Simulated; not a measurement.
# Two states of Co2F5

```
CELL_PARAMETERS angstrom
5.41728 -0.05144 -0.10568
-2.50757 4.37968 -0.05744
-2.56255 1.46149 4.17784
ATOMIC_POSITIONS crystal
Co 0.01403 0.02357 0.00832
Co 0.55922 0.50729 0.53843
F 0.79299 0.65456 0.31765
F 0.77311 0.87791 0.62393
F 0.73087 0.26677 0.79870
F 0.25863 0.35537 0.77751
F 0.23077 0.71769 0.10977
```

Level: PBE; 420 eV; 4×4×4 (shifted by 0, 0, 0.5 steps) mesh; fermi-dirac occupations (width 0.1 eV); the program, fixed geometry.

State A: Co1 up, Co2 up (collinear spin). State B: Co1 down, Co2 up (collinear spin).

**Question.** Which state is lower, and how do they differ?

**Answer.** State B is lower by 32.4 meV an atom at zero smearing; in free energy at this smearing B lies -31.6 meV an atom from A.

| state | free energy (meV/atom) | largest moment in a small sphere (μB) | net moment (μB/cell) | gap on mesh (eV) | pressure (GPa) | largest force (eV/Å) |
| --- | --- | --- | --- | --- | --- | --- |
| A | 31.6 | 2.50 | 6.63 | metal | 11.5 | 10.91 |
| B | 0.0 | 2.39 | 0.44 | 0.13 | 11.1 | 10.81 |

Origin: a cell with a point defect, so it need not be a known compound. Caveats: semilocal functionals often miss the gap of such magnets; the k mesh is coarse if the cell is a metal; atoms or cell far from equilibrium; the gap is not wide against the smearing.

Time and hardware: two timed runs behind this (inputs of 7 atoms) took 2 min of wall time each, on one thread (processor not recorded). The program was a development build.
